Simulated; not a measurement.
Structure: AlB2Sb3 as one 6-atom ordering (P3m1) on the zincblende lattice, at its r2SCAN minimum. Space group P3m1 (No. 156), trigonal; a = 3.910 Å, c = 9.825 Å in the conventional setting, 21.69 Å³ an atom. B is surrounded by 4 Sb at 2.29–2.37 Å; B is surrounded by 4 Sb at 2.28–2.37 Å; Al is surrounded by 4 Sb at 2.53–2.67 Å; Sb is surrounded by 4 B at 2.28–2.37 Å; Sb is surrounded by 3 B at 2.37 Å and 1 Al at 2.67 Å; Sb is surrounded by 1 B at 2.29 Å and 3 Al at 2.53 Å.

```yaml
crystal:
  lattice:
    - [3.91044, 0.00000, 0.00000]
    - [-1.95522, 3.38654, 0.00000]
    - [0.00000, 0.00000, 9.82531]
  atoms:
    - { symbol: B, position: [0.00000, 0.00000, 0.98669] }
    - { symbol: B, position: [0.66667, 0.33333, 0.68329] }
    - { symbol: Al, position: [0.33333, 0.66667, 0.33679] }
    - { symbol: Sb, position: [0.66667, 0.33333, 0.91489] }
    - { symbol: Sb, position: [0.33333, 0.66667, 0.60884] }
    - { symbol: Sb, position: [0.00000, 0.00000, 0.21951] }
```

The questions ask for values computed with an electronic-structure code on this geometry. The calculation is non-magnetic, and the structure need not be a phase that has been made.

Given (12×12×4 mesh): With PBE the bands overlap by 0.01 eV (counted from 1, band 27 peaks at Γ and band 28 bottoms out at k = (0, 0.417, 1/4)): no gap.

Task: Estimate the gap with PBE+SOC on 12×12×4.

Result: PBE+SOC gives no gap: the lowest nominally empty band dips 0.10 eV below the top of the last filled one (its bottom at k = (0, 0.417, 1/4), the top at Γ), so the cell is a metal or semimetal at this level.

Task: Estimate the gap with r2SCAN on 12×12×4.

Result: r2SCAN gives an indirect gap of 0.13 eV, from Γ to k = (0, 0.417, 1/4); the least direct gap is 0.23 eV at Γ.

Task: Estimate the gap with HSE06 on 6×6×2.

Result: The HSE06 gap is indirect, 0.46 eV (Γ to M), below the direct gap of 0.66 eV at Γ.

Only the levels marked +SOC include spin-orbit coupling.

Where an edge lies off the special points, it is a point of the mesh or the k point where a search put PBE's edge or least direct gap, reused for the other functionals, whose own edges may lie a little apart; PBE's own value is read along its path and can be a few hundredths of an eV high.

Coordinates of k points refer to the reciprocal vectors of the primitive cell of the runs.

The meshes of the hybrids are coarse, so their gaps aren't converged to the digits shown.

Run times: 6 timed runs behind this (inputs of 6 atoms) took 18 s to 3.6 min of wall time each (median 71 s), on 4 threads of AMD EPYC (Zen 3). Among them: PBE band structure, 18 s; r2SCAN single point, 27 s; r2SCAN relaxation, 65 s; PBE relaxation, 86 s; HSE06 single point, 3.6 min. Launch command: `dft run input.yaml --threads 4 --pin off --max-ram 6451MiB --backend cpu --events-out ev --progress --plain --runs-dir out`. Each time covers all that its run computed. The hosts were shared, so the times are rough. The program was a development build.
